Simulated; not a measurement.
An input:

```yaml
crystal:
  lattice:
    - [0.0, 2.9253948336, 2.9253948336]
    - [2.9253948336, 0.0, 2.9253948336]
    - [2.9253948336, 2.9253948336, 0.0]
  atoms:
    - { symbol: Zn, position: [0.125, 0.125, 0.125] }
    - { symbol: Zn, position: [0.875, 0.875, 0.875] }
hamiltonian:
  xc: revpbe
  pseudopotentials:
    kind: paw
    paw:
      Zn: "pseudopotentials/Zn.paw"
basis:
  ecutwfc: 420
  fft_grid_basis: typed
kpoints:
  mp_grid: { grid: [10, 10, 10], shift: [0, 0, 0] }
magnetization:
  spin_polarized: false
scf:
  occupations: { method: fermi_dirac, width: 0.1 }
  lower_state_search: "off"
output:
  stress: true
```

Output

```
Engine: dft, aarch64-unknown-linux-gnu
Pseudopotentials: kind: paw
Pseudopotential: Zn, paw, valence charge 12, recommended cutoff 420 eV (normal) 
Functional definition: revPBE
  parameter kappa = 1.245
  parameter beta = 0.06672455060314922
  exchange = pbe_x(kappa = kappa, mu = beta*pi^2/3)
  correlation = pbe_c(beta = beta)
Crystal: 2 atoms, lattice volume = 50.071 Å³
Basis set: ecut = 420 eV, 941 PW (Γ)
Bands: 16, of which v1, the nominal top of the filled ones, is band 12 counted from 1 (11 counted from 0)
Symmetry: 48 space group operations
Space group: Fd-3m (ITA 227), of the structure as read, at distance tolerance 3.7e-5 Å
k-points: 47 of 1000
Non-local potential: Zn, projectors of the file, l = 0: 2, l = 1: 2, l = 2: 3, l = 3: 1
PAW form: soft (Blöchl's): semilocal exchange-correlation on the pseudo side does not see the compensation charge
PAW frozen core: Zn, regenerated for the run's functional, and the local potential with it (the file was generated under x = pbe(κ = 0.804, μ = 0.2195149727645171), c = pbe(β = 0.06672455060314922))
PAW one-centre angular grid: Zn, 590 points (default); XC on 64 Gauss nodes
Initial density: superposition of atomic densities (neutral atoms: chi_scale 0, normalization atom), corrected by the library's trained network
Initial wavefunctions: pseudopotential atomic-orbital guess
Functional: x = revpbe(κ = 1.245, μ = 0.2195149727645171), c = pbe(β = 0.06672455060314922)
SCF iter   1: F=—  HF=-6644.927054 eV  |F-HF|=—  |Δ(HF+E_count)|=         —  Δρ=4.81e-3  dr2=5.78e-3  ethr=1.77e-3  ⟨swp⟩=5.5  Hψ=3616  notcnv=0
SCF iter   2: F=—  HF=-6644.937282 eV  |F-HF|=—  |Δ(HF+E_count)|=   1.02e-2  Δρ=9.50e-3  dr2=2.49e-2  ethr=2.41e-5  ⟨swp⟩=2.0  Hψ=1877  notcnv=0  defer=3
SCF iter   3: F=—  HF=-6644.925210 eV  |F-HF|=—  |Δ(HF+E_count)|=   1.21e-2  Δρ=7.45e-4  dr2=1.58e-4  ethr=2.41e-5  ⟨swp⟩=2.0  Hψ=1498  notcnv=0  defer=3
SCF iter   4: F=—  HF=-6644.925208 eV  |F-HF|=—  |Δ(HF+E_count)|=   2.78e-6  Δρ=4.91e-4  dr2=7.01e-5  ethr=6.57e-7  ⟨swp⟩=1.0  Hψ=1046  notcnv=0  defer=2
SCF iter   5: F=—  HF=-6644.925197 eV  |F-HF|=—  |Δ(HF+E_count)|=   1.04e-5  Δρ=1.73e-4  dr2=8.16e-6  ethr=2.92e-7  ⟨swp⟩=2.0  Hψ=1310  notcnv=0  defer=3
SCF iter   6: F=—  HF=-6644.925195 eV  |F-HF|=—  |Δ(HF+E_count)|=   2.32e-6  Δρ=4.37e-5  dr2=5.28e-7  ethr=3.40e-8  ⟨swp⟩=2.5  Hψ=1171  notcnv=0  defer=3
SCF iter   7: F=-6644.925195 eV  HF=-6644.925195 eV  |F-HF|=7.34e-9  |Δ(HF+E_count)|=   1.69e-7  Δρ=4.92e-6  dr2=6.61e-9  ethr=4.17e-10  ⟨swp⟩=4.2  Hψ=2648  notcnv=0
SCF 1 converged in 7 iterations: F = -6644.925195 eV  dr2 = 6.61e-9
SCF converged after 7 iterations
Free energy (F): -6644.925195 eV
Harris-Foulkes:  -6644.925195 eV  (|F-HF|=7.34e-9)
Internal energy: -6644.890042 eV  (E = F + TS)
E sigma→0 (E₀):  -6644.907619 eV
Entropy (-TS):   -0.035152 eV (-17.576 meV/atom)
Fermi energy:    5.159942 eV
--- Per-component energies (eV) ---
  E_band       = -32.078330
  E_kinetic    = 259.334056
  E_local      = -3942.447745  (includes V_loc(G=0)·N_el)
  E_nonlocal   = 1221.063763
  E_hartree    = 1656.574003
  E_xc         = -273.656011
  E_vxc        = -101.022783  (∫ρ·V_xc dr)
  E_paw        = -3656.535563  (= ΣΔE_a)
  E_vpaw       = -782.146467  (= ΣTr[D̂ρ^β])
  E_aug_tail   = -0.000726  (compensation charges beyond the density's cutoff)
  E_ewald      = -1909.108011
  E_core_change = -0.113808  (= ΣΔE_core)
  E_smearing   = -0.035152  (= −TS)
  E_closure    = -0.000000  (closes the sum)
  Σ components = -6644.925195   (vs F -6644.925195, Δ=0.00e0)
--- Stress (GPa, compression-positive) ---
        0.936753      -0.000000      -0.000000
        0.000000       0.936753       0.000000
        0.000000       0.000000       0.936753
  P = ⅓ Tr σ = 0.9368 GPa (9.368 kbar)
```

Timing: the revPBE equation of state behind this (2 atoms in its input) took 1.2 s of wall time on 2 threads of Arm Neoverse V1. The host was shared with other jobs. The program was a development build.
